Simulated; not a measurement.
# Notes on LaSn2Au2

```yaml
crystal:
  lattice:
    - [4.74956, 0.02087, 0.00937]
    - [0.02087, 4.89038, -0.00754]
    - [0.02193, -0.01763, 11.47965]
  atoms:
    - { symbol: La, position: [0.28961, 0.27674, 0.72450] }
    - { symbol: La, position: [0.78596, 0.72697, 0.24161] }
    - { symbol: Au, position: [0.21792, 0.27272, 0.12748] }
    - { symbol: Au, position: [0.70929, 0.75265, 0.88771] }
    - { symbol: Au, position: [0.72977, 0.19021, 0.50646] }
    - { symbol: Au, position: [0.23444, 0.75537, 0.51739] }
    - { symbol: Sn, position: [0.27210, 0.23895, 0.38941] }
    - { symbol: Sn, position: [0.70640, 0.76824, 0.62640] }
    - { symbol: Sn, position: [0.79440, 0.26752, 0.00290] }
    - { symbol: Sn, position: [0.22399, 0.70669, 0.98389] }
```

Method: r2SCAN, no spin polarisation; PAW, plane waves to 500 eV, 4×4×2 Γ-centred mesh, fermi-dirac occupations (width 0.1 eV), atoms fixed.

**Question.** Is the cell too large or too small?

**Answer.** The pressure is -0.4 GPa (compression positive), so with the atoms held at these fractions the cell is close to zero pressure; the forces are large, so a full relaxation may end otherwise. The principal stresses -5.6, 0.3, 4.1 GPa differ, so its shape would change too.

**Question.** Give the Bader charges.

**Answer.** Bader charges in e: La +1.63, Sn +0.10 to +0.28, Au -1.17 to -0.93. In the mean La gives up most and Au takes most.

**Question.** Metal or insulator?

**Answer.** It is a metal, with about 3.5 states/eV a cell as the mean within 0.25 eV of the Fermi level, mostly Sn p (38 %) and La d (31 %).

**Question.** Describe some of the short contacts.

**Answer.** Au–Sn at 2.47 Å: least valence density 0.57 e/Å³ and ELF 0.34 there. Sn–Sn at 2.98 Å: least valence density 0.24 e/Å³ and ELF 0.34 there. La–Au at 3.28 Å: least valence density 0.17 e/Å³ and ELF 0.15 there. These are pseudo-fields; inside the PAW spheres they differ from the all-electron ones.

**Question.** Where is the largest force?

**Answer.** The largest is on Sn8: 3.24 eV/Å, components (1.54, -2.01, 2.03). It makes 147° with the line to a nearest neighbour, Au5 at 2.49 Å, pointing away from it.

**Question.** Is it stable against the elements?

**Answer.** -0.44 eV an atom against the elements' usual phases (free molecules for gases, crystals otherwise, with no correction for O₂ or N₂), so it is bound against them; other compounds may still compete. Relaxing would lower it.

Origin: a known structure type with other elements, at an estimated volume, so it need not be a known compound. Caveats: the k mesh is coarse if the cell is a metal; atoms or cell far from equilibrium; f levels without a U or exact exchange are poorly placed.

Time and hardware: the run behind this (10 atoms in its input) took 4.6 min (wall time) on one thread (processor not recorded). The program was a development build.
